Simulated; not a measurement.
Structure search for Al5VN6

The calculation used DFT PBE, scalar-relativistic, plane waves, PAW. Settings: cutoff 420 eV, Γ-centred meshes spaced at most about 0.3 Å⁻¹, and about 0.25 Å⁻¹ or finer for metals (2π included), Gaussian smearing. Cells run with spin keep no moment; the others have no spin polarisation.

Formation energies are uncorrected and refer to the elements' standard structures at the same level (N₂ as a molecule).

All energies are static (0 K, no zero-point motion). The comparison covers the computed candidates alone.

Invented guesses were relaxed alike, and ends that match in structure were merged. ΔE counts from the first row. Coordination counts N atoms around Al and V (those within 1.25 times the shortest such distance or 1.15 times the sum of covalent radii). The ends were matched against large subsets of the Crystallography Open Database and the Materials Project, so a missing match doesn't prove that a structure is unreported.

| # | reached from | type and space group | atoms | Å³/atom | coordination | ΔE (meV/atom) | gap on mesh (eV) | in databases |
| --- | --- | --- | --- | --- | --- | --- | --- | --- |
| 1 | Al and V ordered on rock salt sites | P-3m1 (No. 164) | 12 | 8.5 | Al 6, V 6 | 0 | 0.00 | no match |
| 2 | Al and V ordered on rock salt sites | P4/mmm (No. 123) | 12 | 8.5 | Al 6, V 6 | 26 | 0.00 | no match |
| 3 | Al and V ordered on tungsten carbide sites | P-6m2 (No. 187) | 12 | 8.9 | Al 6, V 6 | 485 | 0.00 | no match |

The lowest: Space group P-3m1 (No. 164), trigonal, a = 2.869 Å, c = 14.269 Å. Al on a site of symmetry -3m has 6 N at 2.03 Å; Al on a site of symmetry 3m is surrounded by 6 N at 2.03 Å; Al on a second site of symmetry 3m is surrounded by 6 N at 2.01–2.03 Å, 9 Al at 2.87–2.88 Å and 3 V at 2.94 Å; around V lie 6 N at 2.10 Å, 6 V at 2.87 Å and 6 Al at 2.94 Å; N on its first site has 6 Al at 2.03 Å; 2 more sites not described. Its energy over the elements is −1.14 eV/atom. A negative formation energy is needed for stability but isn't enough: competing phases decide. An observed structure of this formula, if there is one, may be missing.

```cif
data_structure
_symmetry_space_group_name_H-M 'P-3m1'
_symmetry_Int_Tables_number 164
_cell_length_a 2.8690
_cell_length_b 2.8690
_cell_length_c 14.2686
_cell_angle_alpha 90.000
_cell_angle_beta 90.000
_cell_angle_gamma 120.000
_cell_volume 101.71
loop_
_atom_site_label
_atom_site_type_symbol
_atom_site_symmetry_multiplicity
_atom_site_Wyckoff_symbol
_atom_site_fract_x
_atom_site_fract_y
_atom_site_fract_z
_atom_site_occupancy
Al1 Al 1 a 0.00000 0.00000 0.00000 1
Al2 Al 2 d 0.33333 0.66667 0.83518 1
Al3 Al 2 d 0.66667 0.33333 0.67015 1
V1 V 1 b 0.00000 0.00000 0.50000 1
N1 N 2 d 0.66667 0.33333 0.91761 1
N2 N 2 c 0.00000 0.00000 0.75291 1
N3 N 2 d 0.33333 0.66667 0.59044 1
```

The second: Space group P4/mmm (No. 123), tetragonal, a = 2.866 Å, c = 12.439 Å. Al on a site of symmetry 4mm is surrounded by 6 N at 2.03–2.12 Å, 8 Al at 2.87–2.89 Å and 4 V at 2.93 Å; around Al on a second site of symmetry 4mm lie 6 N at 2.03–2.04 Å; around V lie 6 N at 2.03–2.14 Å, 4 V at 2.87 Å and 8 Al at 2.93 Å; around N on a site of symmetry 4mm lie 6 Al at 2.03–2.06 Å; 4 more sites not described. Counting N atoms around Al and V, the first and the second both have Al 6, V 6. Cells relaxed within their symmetry can be saddle points. Some structure types and database cells were kept out of the candidates from the start, so a known form may be missing.
